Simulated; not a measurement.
input.yaml

```yaml
crystal:
  lattice:
    - [0.0, 2.8652551572, 2.8652551572]
    - [2.8652551572, 0.0, 2.8652551572]
    - [2.8652551572, 2.8652551572, 0.0]
  atoms:
    - { symbol: Pt, position: [0.125, 0.125, 0.125] }
    - { symbol: Pt, position: [0.875, 0.875, 0.875] }
hamiltonian:
  xc: blyp
  pseudopotentials:
    kind: paw
    paw:
      Pt: "pseudopotentials/Pt.paw"
basis:
  ecutwfc: 420
  fft_grid_basis: typed
kpoints:
  mp_grid: { grid: [10, 10, 10], shift: [0, 0, 0] }
magnetization:
  spin_polarized: false
scf:
  occupations: { method: fermi_dirac, width: 0.1 }
  lower_state_search: "off"
output:
  stress: true
  write_density: true
  write_potential: true
  elf: true
  volumetric_format: npy
```

and its output:

```
Engine: dft, aarch64-unknown-linux-gnu
Pseudopotentials: kind: paw
Pseudopotential: Pt, paw, valence charge 18, recommended cutoff 420 eV (normal) 
Functional definition: BLYP
  parameter beta = 0.0042
  parameter a = 0.04918
  parameter b = 0.132
  parameter c = 0.2533
  parameter d = 0.349
  exchange = b88_x(beta = beta)
  correlation = lyp_c(a = a, b = b, c = c, d = d)
Crystal: 2 atoms, lattice volume = 47.046 Å³
Basis set: ecut = 420 eV, 941 PW (Γ), exchange–correlation on 60×60×60 points (8 copies of the dense FFT grid, shifted against one another)
Bands: 22, of which v1, the nominal top of the filled ones, is band 18 counted from 1 (17 counted from 0)
Symmetry: 48 space group operations
Space group: Fd-3m (ITA 227), of the structure as read, at distance tolerance 3.6e-5 Å
k-points: 47 of 1000
Non-local potential: Pt, projectors of the file, l = 0: 3, l = 1: 2, l = 2: 2, l = 3: 1
PAW form: soft (Blöchl's): semilocal exchange-correlation on the pseudo side does not see the compensation charge
PAW frozen core: Pt, regenerated for the run's functional, and the local potential with it (the file was generated under x = pbe(κ = 0.804, μ = 0.2195149727645171), c = pbe(β = 0.06672455060314922))
PAW one-centre angular grid: Pt, 590 points (default); XC on 64 Gauss nodes
Initial density: superposition of atomic densities (neutral atoms: chi_scale 0, normalization atom), corrected by the library's trained network
Initial wavefunctions: pseudopotential atomic-orbital guess
Functional: x = b88, c = lyp
SCF iter   1: F=—  HF=-25096.796740 eV  |F-HF|=—  |Δ(HF+E_count)|=         —  Δρ=5.96e-3  dr2=9.99e-3  ethr=1.77e-3  ⟨swp⟩=5.4  Hψ=4325  notcnv=0
SCF iter   2: F=—  HF=-25096.798048 eV  |F-HF|=—  |Δ(HF+E_count)|=   1.31e-3  Δρ=1.59e-3  dr2=7.73e-4  ethr=2.77e-5  ⟨swp⟩=2.4  Hψ=2042  notcnv=0
SCF iter   3: F=—  HF=-25096.797964 eV  |F-HF|=—  |Δ(HF+E_count)|=   8.39e-5  Δρ=7.55e-4  dr2=2.82e-4  ethr=2.15e-6  ⟨swp⟩=2.1  Hψ=1894  notcnv=0
SCF iter   4: F=—  HF=-25096.797884 eV  |F-HF|=—  |Δ(HF+E_count)|=   8.00e-5  Δρ=2.88e-4  dr2=3.28e-5  ethr=7.84e-7  ⟨swp⟩=2.5  Hψ=1523  notcnv=0
SCF iter   5: F=—  HF=-25096.797888 eV  |F-HF|=—  |Δ(HF+E_count)|=   4.67e-6  Δρ=7.21e-5  dr2=2.02e-6  ethr=9.11e-8  ⟨swp⟩=2.4  Hψ=1520  notcnv=0
SCF iter   6: F=-25096.797888 eV  HF=-25096.797888 eV  |F-HF|=2.09e-8  |Δ(HF+E_count)|=   4.71e-7  Δρ=8.55e-6  dr2=2.94e-8  ethr=2.78e-10  ⟨swp⟩=6.6  Hψ=6883  notcnv=0
SCF 1 converged in 6 iterations: F = -25096.797888 eV  dr2 = 2.94e-8
SCF converged after 6 iterations
Free energy (F): -25096.797888 eV
Harris-Foulkes:  -25096.797888 eV  (|F-HF|=2.09e-8)
Internal energy: -25096.647277 eV  (E = F + TS)
E sigma→0 (E₀):  -25096.722582 eV
Entropy (-TS):   -0.150611 eV (-75.305 meV/atom)
Fermi energy:    13.563090 eV
--- Per-component energies (eV) ---
  E_band       = -602.480235
  E_kinetic    = 1275.234276
  E_local      = -4694.713353  (includes V_loc(G=0)·N_el)
  E_nonlocal   = 397.449516
  E_hartree    = 1794.388880
  E_xc         = -514.841317
  E_vxc        = -592.876022  (∫ρ·V_xc dr)
  E_paw        = -18968.792183  (= ΣΔE_a)
  E_vpaw       = -576.339436  (= ΣTr[D̂ρ^β])
  E_aug_tail   = 0.000359  (compensation charges beyond the density's cutoff)
  E_ewald      = -4385.652380
  E_core_change = 0.278925  (= ΣΔE_core)
  E_smearing   = -0.150611  (= −TS)
  E_closure    = 0.000000  (closes the sum)
  Σ components = -25096.797888   (vs F -25096.797888, Δ=0.00e0)
--- Stress (GPa, compression-positive) ---
        9.938552       0.000000       0.000000
       -0.000000       9.938552      -0.000000
       -0.000000      -0.000000       9.938552
  P = ⅓ Tr σ = 9.9386 GPa (99.386 kbar)
--- Band table (eV; the first three rows and the last of 47) ---
  k-point 0: bands = ["-84.9552", "-84.8525", "-39.2944", "-39.2944", "-39.2944", "-38.8835", "-38.8835", "-38.8835", "6.4625", "8.9763", "8.9763", "9.1704", "9.1704", "9.1704", "11.6562", "11.6562", "11.6562", "13.4730", "13.4730", "24.1718", "24.5441", "25.3398"]
  k-point 1: bands = ["-84.9533", "-84.8544", "-39.2983", "-39.2983", "-39.2922", "-38.8860", "-38.8794", "-38.8794", "6.6119", "8.8578", "8.8578", "9.1552", "9.3384", "9.3384", "11.5816", "11.6388", "11.6388", "13.4701", "13.4701", "22.5309", "24.2019", "24.4946"]
  k-point 2: bands = ["-84.9481", "-84.8597", "-39.3083", "-39.3083", "-39.2865", "-38.8927", "-38.8693", "-38.8693", "7.0276", "8.7693", "8.7693", "9.1174", "9.5275", "9.5275", "11.4336", "11.6435", "11.6435", "13.4444", "13.4444", "19.8991", "23.3940", "23.3940"]
  k-point 46: bands = ["-84.9039", "-84.9039", "-39.3711", "-39.3711", "-39.0912", "-39.0912", "-38.8061", "-38.8061", "8.4171", "8.4171", "9.1163", "9.1163", "10.4263", "10.4263", "10.8021", "10.8021", "13.7205", "13.7205", "14.6914", "14.6914", "16.7858", "16.7858"]
```

Launched by

```sh
dft run input.yaml --threads 2 --pin off --max-ram 5120MiB --backend cpu --events-out ev --progress --plain --runs-dir out
```

On 2 threads of Arm Neoverse V1 (shared host) this took about 1.7 s of wall time and 3.1 s of CPU time.
